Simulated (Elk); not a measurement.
## Eigenvalues along a path: a virtual crystal with nuclear charges 39.72

```
cell (Å)
  0.0000 2.3055 2.3055
  2.3055 0.0000 2.3055
  2.3055 2.3055 0.0000
atom  nuclear charge  fractional position
  1  39.72  0.0000 0.0000 0.0000
```

This is a prototype cell at a chosen volume, and whether it is the ground state is a separate question.

Computed with Elk 11.2.3 (with local patches); functional LDA, scalar-relativistic. Settings: a Γ-centred 14×14×14 k mesh, Fermi–Dirac smearing of 0.082 eV, R·Kmax = 7.5, lmax = 8, sphere radii Z=39.72 2.60 bohr, no spin polarisation. Methods: all-electron APW+lo with Dirac cores.

This run: fcc structure.

Fractional nuclear charges stand for the mean of neighbouring elements (virtual-crystal approximation).

Elk's basis wasn't converged run by run.

Path points, in fractions of the reciprocal vectors: Γ (0.000, 0.000, 0.000), X (0.500, 0.000, 0.500), U (0.625, 0.250, 0.625), K (0.375, 0.375, 0.750), L (0.500, 0.500, 0.500), W (0.500, 0.250, 0.750). The distance column jumps between branches of the path. Levels in eV from the Fermi level; bands 2 to 10, counted from the lowest band of the run. The gap is zero.

```
# k(1/Å) point b2 b3 b4 b5 b6 b7 b8 b9 b10
0.000 Γ -24.96 -24.96 -24.96 -5.39 1.19 1.19 1.19 3.59 3.59
0.195 - -25.01 -24.98 -24.98 -5.17 0.95 1.32 1.32 3.31 3.69
0.389 - -25.15 -25.03 -25.03 -4.57 0.36 1.70 1.70 2.56 3.91
0.584 - -25.34 -25.10 -25.10 -3.71 -0.35 1.71 2.33 2.33 4.24
0.779 - -25.54 -25.17 -25.17 -2.91 -1.00 1.23 3.18 3.18 4.63
0.973 - -25.70 -25.24 -25.24 -2.59 -1.50 1.58 4.23 4.23 5.02
1.168 - -25.82 -25.28 -25.28 -2.67 -1.82 2.47 5.31 5.35 5.35
1.363 X -25.85 -25.30 -25.30 -2.74 -1.93 2.96 5.43 5.96 5.96
1.523 - -25.84 -25.33 -25.29 -2.62 -1.82 2.57 5.06 5.86 6.46
1.684 - -25.79 -25.41 -25.27 -2.31 -1.53 1.81 4.28 5.56 7.56
1.844 U -25.70 -25.52 -25.23 -1.87 -1.14 1.07 3.52 5.11 7.17
2.679 K -25.70 -25.52 -25.23 -1.87 -1.14 1.07 3.52 5.11 7.17
2.859 - -25.62 -25.59 -25.18 -1.31 -0.87 0.39 2.82 4.47 6.77
3.040 - -25.67 -25.45 -25.12 -1.33 -0.47 -0.05 2.38 3.77 6.81
3.221 - -25.63 -25.32 -25.07 -2.06 -0.24 0.25 2.19 3.07 6.25
3.401 - -25.52 -25.20 -25.03 -2.99 -0.16 0.94 2.28 2.44 5.12
3.582 - -25.35 -25.10 -25.00 -3.91 0.14 1.41 1.91 2.59 4.15
3.763 - -25.16 -25.02 -24.98 -4.68 0.59 1.48 1.52 3.02 3.68
3.943 - -25.02 -24.98 -24.97 -5.20 1.01 1.28 1.29 3.43 3.60
4.124 Γ -24.96 -24.96 -24.96 -5.39 1.19 1.19 1.19 3.59 3.59
4.321 - -25.03 -24.97 -24.97 -5.17 0.99 1.29 1.29 3.50 3.50
4.517 - -25.21 -25.00 -25.00 -4.57 0.55 1.50 1.50 3.36 3.36
4.714 - -25.46 -25.03 -25.03 -3.77 0.20 1.51 1.51 3.61 3.61
4.911 - -25.69 -25.06 -25.06 -3.09 0.29 1.30 1.30 4.31 4.31
5.108 - -25.86 -25.08 -25.08 -2.80 0.81 1.08 1.08 5.06 5.06
5.304 L -25.92 -25.09 -25.09 -2.75 1.00 1.00 1.15 5.41 5.41
5.465 - -25.90 -25.12 -25.10 -2.60 0.61 1.13 1.20 5.36 5.64
5.625 - -25.86 -25.21 -25.12 -2.20 -0.01 0.95 1.51 5.22 6.27
5.786 - -25.79 -25.34 -25.17 -1.62 -0.61 0.55 2.08 5.01 7.09
5.947 - -25.70 -25.46 -25.22 -1.09 -0.98 0.16 2.57 5.03 7.95
6.107 - -25.62 -25.55 -25.29 -1.40 -0.43 -0.10 2.63 5.56 8.49
6.268 W -25.59 -25.59 -25.32 -1.51 -0.19 -0.19 2.53 5.96 8.99
6.438 - -25.69 -25.48 -25.32 -1.76 -0.92 0.67 2.98 5.96 8.26
6.608 - -25.78 -25.38 -25.31 -2.23 -1.47 1.63 3.97 5.97 7.32
6.779 - -25.83 -25.32 -25.30 -2.61 -1.81 2.52 4.99 5.96 6.41
6.949 X -25.85 -25.30 -25.30 -2.74 -1.93 2.96 5.43 5.96 5.96
```

Time and hardware: the Elk run behind this took 17 s of wall time on one thread of Arm Neoverse N1. Launch command: `OMP_NUM_THREADS=1 elk`. The host was shared with other jobs.
